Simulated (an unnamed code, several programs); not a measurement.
In3GaN4, ordered on the zincblende lattice (Amm2) with 8 atoms a cell, relaxed with PBE in the unnamed code (plane waves, PAW): space group Amm2 (No. 38), orthorhombic; a = 3.477 Å, b = 6.968 Å, c = 9.877 Å in the conventional setting, 14.96 Å³ an atom. Around Ga lie 4 N at 2.00–2.06 Å; around In lie 4 N at 2.14–2.22 Å; around In lie 4 N at 2.14–2.18 Å; around N lie 2 Ga at 2.06 Å and 2 In at 2.22 Å; around N lie 1 Ga at 2.00 Å and 3 In at 2.18 Å; around N lie 4 In at 2.14 Å. The cell was then scaled with its shape and fractional coordinates held, which makes it stiffer than a relaxed compression. The cell comes from a prototype generator: it can be a known phase or a hypothetical one. Spin polarisation is off.

```tsv
V (Å³/atom)	E (meV/atom)
14.060	24.89
14.958	0.00
15.407	5.18
15.855	19.67
```

Q: Pass a cubic E = c₀ + c₁u + c₂u² + c₃u³, with u = V − 15.070 Å³, through these points.

A: c₀ = 0.32, c₁ = +5.858, c₂ = 26.542, c₃ = -3.3123 (meV and Å³).

Q: Where is the minimum, and what bulk modulus follows?

A: dE/du = 0 at u = -0.108, so V₀ = 14.96 Å³. B = V₀ d²E/dV² = 14.96 × (2c₂ + 6c₃u) = 14.96 × 55.233 = 826 meV/Å³, and 1 meV/Å³ is 0.16022 GPa: 132 GPa. A third-order Birch-Murnaghan fit to all five points gives 14.96 Å³ and 131 GPa.

Q: Predict the energy and the pressure at the withheld volume, 14.509 Å³.

A: With u = -0.561: E ≈ 5.97 meV and P = −dE/dV ≈ +4.33 GPa. The run gives 5.90 meV and, from its stress, +4.31 GPa.

Timing: 5 of the runs behind this (PBE single point; inputs of 8 atoms) took 5.1 to 5.4 s of wall time each (median 5.3 s), on 2 threads of Arm Neoverse V2. Launch command: `dft run input.yaml --threads 2 --pin off --max-ram 3686MiB --backend cpu --events-out ev --progress --plain --runs-dir out`. The hosts were shared with other jobs. The unnamed code was a development build.
